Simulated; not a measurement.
The calculation used an electronic-structure code, DFT PBE, scalar-relativistic, plane waves, PAW. Settings: cutoff 420 eV, Γ-centred meshes spaced at most about 0.3 Å⁻¹, and about 0.25 Å⁻¹ or finer for metals (2π included), Gaussian smearing. No spin polarisation.

These are static total energies at zero pressure.

Question: Order these relaxed structures of Hf₂Si₃N by energy, lowest first, with the energy over the lowest of them.
A.

```xyz
6
Lattice="2.9417 0.0000 0.0000 -1.4708 2.5476 0.0000 0.0000 0.0000 11.6644" Properties=species:S:1:pos:R:3 pbc="T T T"
Hf    0.0000    1.6984    8.1224
Hf    1.4708    0.8492    3.5420
Si    0.0000    1.6984    1.3193
Si    1.4708    0.8492   10.3451
Si    0.0000    0.0000    5.8322
N     0.0000    0.0000    0.0000
```

B.

```xyz
6
Lattice="2.6368 -6.3867 0.0000 2.6368 6.3867 0.0000 0.0000 0.0000 2.8331" Properties=species:S:1:pos:R:3 pbc="T T T"
Hf    2.6368   -2.3973    1.4165
Hf    2.6368    2.3973    1.4165
Si    2.6368    5.0559    1.4165
Si    2.6368   -5.0559    1.4165
Si    2.6368    0.0000    0.0000
N     0.0000    0.0000    0.0000
```

Answer: A (0 meV/atom), B (100 meV/atom). Forms: A P-3m1; B Cmmm. Counting Hf or Si atoms around N (for each partner element, those within 1.25 times its shortest distance or 1.15 times the sum of covalent radii, where it is the nearest in units of that sum or under 1.3; the shortest distance is added where it is long for a bond): A has N 6 from 2.2 Å; B has N 4. Both come from invented guesses.

These runs have no spin–orbit coupling, which can matter for Hf. A magnetic state wasn't ruled out in cells without spin, among them P-3m1, Cmmm. Cells relaxed within their symmetry can be saddle points. Some candidate types were left out of the draw beforehand, so a known form may be missing.
